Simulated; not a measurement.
The calculation used DFT PBE, scalar-relativistic, plane waves, PAW. Settings: cutoff 420 eV, Γ-centred meshes spaced at most about 0.3 Å⁻¹, and about 0.25 Å⁻¹ or finer for metals (2π included), Gaussian smearing. No spin polarisation.

These are static total energies at zero pressure.

Question: Which of these relaxed structures of BeZn2Te3 is the lowest in energy?
A.

```
Be Zn Te
1.0
     4.67032    0.00000    0.00000
     0.00000    4.67032    0.00000
     0.00000    0.00000    7.95837
Be Zn Te
1 2 3
Direct
  0.00000 0.00000 0.74036
  0.50000 0.50000 0.67434
  0.00000 0.00000 0.45347
  0.50000 0.00000 0.88569
  0.00000 0.50000 0.88569
  0.50000 0.50000 0.36045
```

B.

```
Be Zn Te
1.0
     3.96896    0.00000    0.00000
    -1.98448    3.43722    0.00000
     0.00000    0.00000    9.85970
Be Zn Te
1 2 3
Direct
  0.00000 0.00000 0.50000
  0.66667 0.33333 0.82942
  0.33333 0.66667 0.17058
  0.33333 0.66667 0.64869
  0.66667 0.33333 0.35131
  0.00000 0.00000 0.00000
```

C.

```
Be Zn Te
1.0
     5.52870    0.00000    0.00000
     0.00000    5.52870    0.00000
     0.00000    0.00000    5.82586
Be Zn Te
1 2 3
Direct
  0.50000 0.50000 0.50000
  0.00000 0.50000 0.00000
  0.50000 0.00000 0.00000
  0.50000 0.50000 0.00000
  0.00000 0.00000 0.50000
  0.00000 0.00000 0.00000
```

D.

```
Be Zn Te
1.0
     4.25084    0.00000    0.00000
    -2.12542    3.68133    0.00000
     0.00000    0.00000   10.43358
Be Zn Te
1 2 3
Direct
  0.33333 0.66667 0.66720
  0.00000 0.00000 0.99410
  0.66667 0.33333 0.34131
  0.33333 0.66667 0.90173
  0.66667 0.33333 0.59700
  0.00000 0.00000 0.24867
```

Answer: D. The next of these, B, lies 0.35 eV/atom higher. Forms: D P3m1; B P-3m1; A P4mm; C P4/mmm. Counting Te atoms around Be and Zn (those within 1.25 times the shortest such distance or 1.15 times the sum of covalent radii; a plus sign parts nearer from farther groups; the shortest distance is added where it exceeds 1.18 times the sum of covalent radii; a slash parts the counts of unlike sites): D has Be 4, Zn 4; B has Be 6, Zn 6; A has Be 4, Zn 1+4/4+4 from 3.4 Å; C has Be 2 from 2.9 Å, Zn 4. C holds Te–Te chains (shortest 2.91 Å) (bonds between like non-metal atoms; other contacts aren't counted). All come from invented guesses. Shaken at random and relaxed again, D came back.

No dispersion correction is applied, so the spacing and binding between layers, chains or molecules are poorly described (P4mm), and this can change margins and order among such cells. Spin–orbit coupling, which can matter for Te, is left out. Cells without such a test can be saddle points. Some types were kept out of the candidates beforehand, so the set may lack a known form.
